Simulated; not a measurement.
# TaP: equation of state with PBE

The system is TaP.

```
Ta P
1.0
     0.00000    2.78673    2.78673
     2.78673    0.00000    2.78673
     2.78673    2.78673    0.00000
Ta P
1 1
Direct
  0.00000 0.00000 0.00000
  0.75000 0.75000 0.75000
```

The cell was built by a generator and needn't be a form met in nature.

* Program: an electronic-structure code
* Task: equation of state
* Functional: PBE
* Potentials or basis: all-electron LAPW, scalar-relativistic
* Basis error allowed: 0.0005 eV/atom
* k mesh: 8 × 8 × 8
* Occupations: fermi-dirac, width 0.05 eV
* Spin: no spin polarisation

| Item | Value |
| --- | --- |
| Equilibrium volume | 21.65 Å³/atom |
| Bulk modulus | 120 GPa |
| Pressure derivative of the bulk modulus | 4.0 |

Energy against volume, from the lowest point:
```
volume (Å³/atom)  energy (meV/atom)
          20.343              32.48
          20.776              13.98
          21.209               3.41
          21.641               0.00
          22.074               3.08
          22.507              12.02
          22.940              26.27
```

All runs of the series together: 2 min on 1 thread of Arm Neoverse V2, with other jobs on the host.

The run has no spin-orbit coupling, so splittings on Ta are missing.
